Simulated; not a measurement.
PtSe in the zincblende structure

Method: PBE, scalar-relativistic; collinear spin; PAW, 420 eV, 10×10×10 k-mesh, Gaussian smearing of 0.05 eV. The datasets are the program's generated set soft_2.

```
Pt Se
1.0
     0.00000    2.84827    2.84827
     2.84827    0.00000    2.84827
     2.84827    2.84827    0.00000
Pt Se
1 1
Direct
  0.00000 0.00000 0.00000
  0.25000 0.25000 0.25000
```

The start was a prototype's sites filled with these elements, not a measured cell.

Magnetic state: non-magnetic, site spin moments none.

The cell above was scaled in volume, its shape and atoms being fixed by the lattice's symmetry. Energies are counted from the cell above.

The cell is relaxed to zero pressure at this level.

| V (Å³/atom) | ΔE (meV/atom) | P (GPa) |
| --- | --- | --- |
| 21.84 | 23.5 | 6.3 |
| 22.18 | 12.0 | 4.3 |
| 22.64 | 2.9 | 2.0 |
| 23.11 | 0.0 | 0.0 |
| 23.57 | 2.7 | -1.8 |
| 24.03 | ? | ? |
| 24.72 | 30.0 | -5.5 |
| 25.42 | 57.9 | -7.2 |

Q: Fill in the withheld row.

A: ΔE (meV/atom): 10.4, P (GPa): -3.5.

Q: What do the points give for the equilibrium volume, the bulk modulus and its pressure derivative (third-order Birch–Murnaghan)?

A: V0 = 23.10 Å³/atom, B0 = 97 GPa, B0′ = 5.0.

B0·V0 = 96.8 GPa × 23.10 Å³ = 13.95 eV/atom sets the scale: near the minimum ΔE ≈ ½ B0 V0 x², with x = V/V0 − 1, and a pressure of 1.0 GPa squeezes the volume by about 1 %. At the ends of the curve: x = −5.5 % predicts 21.0 meV/atom and the run gives 23.5; x = +10.0 % predicts 70.1 meV/atom and the run gives 57.9. Compression costs more and expansion less than the parabola says, since the crystal stiffens as it shrinks; B0′ measures that.

No spin–orbit coupling, a notable omission for heavy elements. The run is a metal.

Time and hardware: 8 of the runs behind this (inputs of 2 atoms) took 5.2 to 25 s of wall time each (median 5.5 s), on 2 threads of Arm Neoverse V2. Launch command: `dft run input.yaml --threads 2 --pin off --max-ram 2662MiB --backend cpu --events-out ev --progress --plain --runs-dir out`. The hosts were shared, and the program was a development build.
